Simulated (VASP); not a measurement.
A run of VASP 6.6.1 is set up as follows.

The input POSCAR:

```
AlP
1.0
    3.0979578536      0.0000000000      0.0000000000
    0.0000000000      3.0979578536      0.0000000000
    0.0000000000      0.0000000000      3.0979578536
Al P
1 1
Direct
    0.0000000000      0.0000000000      0.0000000000
    0.5000000000      0.5000000000      0.5000000000
```

Contents of INCAR.step1:

```
PREC = Accurate
ENCUT = 520
EDIFF = 1E-5
ISMEAR = -1
SIGMA = 0.02
LREAL = False
LASPH = True
NELM = 100
ALGO = Normal
ISIF = 2
LWAVE = True
LCHARG = False
NBANDS = 11
GGA = PE
```

Contents of INCAR.step2:

```
PREC = Accurate
ENCUT = 520
EDIFF = 1E-7
ISMEAR = -1
SIGMA = 0.02
LREAL = False
LASPH = True
NELM = 100
ALGO = Normal
ISIF = 2
LWAVE = False
LCHARG = False
GGA = PE
LHFCALC = True
HFSCREEN = 0.2079
PRECFOCK = Normal
NBANDS = 11
ISTART = 1
```

File KPOINTS:

```
regular mesh
0
Gamma
  4 4 4
```

Potentials or basis: VASP PAW PBE potentials, release 64 (Al, P).

Run with:

```sh
$ cat potpaw_PBE.64/Al/POTCAR potpaw_PBE.64/P/POTCAR > POTCAR
$ cp INCAR.step1 INCAR
$ mpirun -np 1 vasp_std > vasp.out
$ cp INCAR.step2 INCAR
$ mpirun -np 1 vasp_std > vasp.out
```

(1) Predict the pressure.

(2) Estimate the band gap on the k mesh.

Results:

(1) 0.1 GPa.

(2) none (metal or under the smearing width).

Caveat: the k mesh is coarse (spacing up to 0.51 Å⁻¹), so the values aren't converged, least of all with exact exchange; the PAW data sets were made with another functional, which shifts forces and pressure a little.

The HSE06 single point behind this (2 atoms in its input) took 49 s of wall time on one MPI rank of Intel Xeon 6975P-C (Granite Rapids). The host was shared with other jobs, which can slow a run.
